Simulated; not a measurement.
Theory: DFT PBE, scalar-relativistic, plane waves, PAW. Cutoff 420 eV, Γ-centred meshes of about 0.25 Å⁻¹ or finer for metals and 0.3 Å⁻¹ for insulators (2π included), Gaussian smearing. No spin polarisation.

All energies are static (0 K, no zero-point motion).

Compare these two cells of Hf2NbO2, each relaxed at this level.

A.

```cif
data_structure
_symmetry_space_group_name_H-M 'I4/mmm'
_symmetry_Int_Tables_number 139
_cell_length_a 4.3869
_cell_length_b 4.3869
_cell_length_c 8.4422
_cell_angle_alpha 90.000
_cell_angle_beta 90.000
_cell_angle_gamma 90.000
_cell_volume 162.47
loop_
_atom_site_label
_atom_site_type_symbol
_atom_site_symmetry_multiplicity
_atom_site_Wyckoff_symbol
_atom_site_fract_x
_atom_site_fract_y
_atom_site_fract_z
_atom_site_occupancy
Hf1 Hf 4 d 0.50000 0.00000 0.25000 1
Nb1 Nb 2 a 0.00000 0.00000 0.00000 1
O1 O 4 c 0.00000 0.50000 0.00000 1
```

B.

```cif
data_structure
_symmetry_space_group_name_H-M 'Immm'
_symmetry_Int_Tables_number 71
_cell_length_a 2.9880
_cell_length_b 4.4853
_cell_length_c 10.0648
_cell_angle_alpha 90.000
_cell_angle_beta 90.000
_cell_angle_gamma 90.000
_cell_volume 134.89
loop_
_atom_site_label
_atom_site_type_symbol
_atom_site_symmetry_multiplicity
_atom_site_Wyckoff_symbol
_atom_site_fract_x
_atom_site_fract_y
_atom_site_fract_z
_atom_site_occupancy
Hf1 Hf 4 i 0.00000 0.00000 0.64876 1
Nb1 Nb 2 a 0.00000 0.00000 0.00000 1
O1 O 4 j 0.50000 0.00000 0.82510 1
```

Question: Which is lower in energy, and by how much?

Answer: B is lower, by 8 meV/atom. A has space group I4/mmm (No. 139), 16.2 Å³/atom and no gap on its mesh; B has space group Immm (No. 71), 13.5 Å³/atom and no gap. Counting O atoms around Hf and Nb (those within 1.25 times the shortest such distance or 1.15 times the sum of covalent radii), A has Hf 2, Nb 4 and B has Hf 4, Nb 4. The denser one is the lower, and pressure would at first widen the difference. In A, Hf has 2 O at 2.11 Å, 4 Nb at 3.04 Å and 4 Hf at 3.10 Å; Nb is surrounded by 4 O at 2.19 Å and 8 Hf at 3.04 Å; O is surrounded by 2 Hf at 2.11 Å and 2 Nb at 2.19 Å. In B, Hf is surrounded by 4 O at 2.26–2.32 Å, 3 Hf at 2.99 Å, 4 Nb at 3.08 Å, 4 Hf at 3.38 Å and 1 Nb at 3.54 Å; Nb is surrounded by 4 O at 2.31 Å, 2 Nb at 2.99 Å, 8 Hf at 3.08 Å and 2 Hf at 3.54 Å; O is surrounded by 4 Hf at 2.26–2.32 Å and 2 Nb at 2.31 Å. Both come from trial cells of a structure search, whose lowest cell (I4/mmm, 13.6 Å³/atom) lies 85 meV/atom below the lower of the two.

The k mesh leaves some 4 meV/atom of noise in the energy of each metallic cell. Spin–orbit coupling, which can matter for Hf, is left out. In I4/mmm, Immm an odd number of electrons in the primitive cell allows no gap without spin; a larger cell or a magnetic state could open one. Cells relaxed within their symmetry can be saddle points. Some candidate types were left out of the draw beforehand, so a known form may be missing.

Time and hardware: 3 of the runs behind this (PBE cell relaxation; inputs of 5 atoms) needed 75 s to 5.8 min of wall time each, on one thread of Intel Xeon at 2.7 GHz. Launch command: `dft run input.yaml --threads 1 --pin off --max-ram 2560MiB --backend cpu --events-out ev --progress --plain --runs-dir out`. The hosts were shared, and the program was a development build.
